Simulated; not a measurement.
## Is this structure of Be3Pt stable?

Atoms and cell were relaxed at zero pressure (2.5 % in volume from the start). The relaxed cell:

```
Be Pt
1.0
     4.32244    0.00000    0.00000
     0.00000    4.32244    0.00000
     0.00000    0.00000    4.32244
Be Pt
6 2
Direct
  0.25000 0.00000 0.50000
  0.50000 0.75000 0.00000
  0.75000 0.00000 0.50000
  0.50000 0.25000 0.00000
  0.00000 0.50000 0.75000
  0.00000 0.50000 0.25000
  0.00000 0.00000 0.00000
  0.50000 0.50000 0.50000
```

Space group Pm-3n (No. 223); conventional cell a = 4.322 Å, b = 4.322 Å, c = 4.322 Å, α = 90.00°, β = 90.00°, γ = 90.00°.

All energies were calculated with an electronic-structure code (r2SCAN; 500 eV; 8×8×8 Γ-centred mesh; fermi-dirac occupations of width 0.013 eV). Spin: none; no U, no spin-orbit coupling.

Q: Where does it lie against the elements?

A: -0.397 eV an atom at 0 K against the elements' lowest computed crystals and the free molecules of gases, with no empirical correction.

Q: Is it stable against splitting into other phases?

A: Among the phases that we computed and relaxed alike, the lowest mixture with other formulas is 10 % Pt + 90 % Be5Pt (shares of atoms). The cell lies 38 meV an atom above it, so it would gain by splitting into them.

The start was: a known structure type with other elements put in, at an estimated volume. An invented cell need not be a known compound.

Caveats: differences under 20 meV an atom lie within the error of meshes and cutoff; no moments were allowed, so a magnetic state may lie lower; the relaxation keeps the start's symmetry, so a distorted cell may lie lower; no spin-orbit coupling, which can move compounds of heavy elements by tens of meV.

Run time: the run behind this (8 atoms in its input) took 93 s on 2 threads (processor not recorded). The command was `dft run input.yaml --threads 2 --pin off --max-ram 2560MiB --backend cpu --events-out ev --progress --plain --runs-dir out`. The program was a development build.
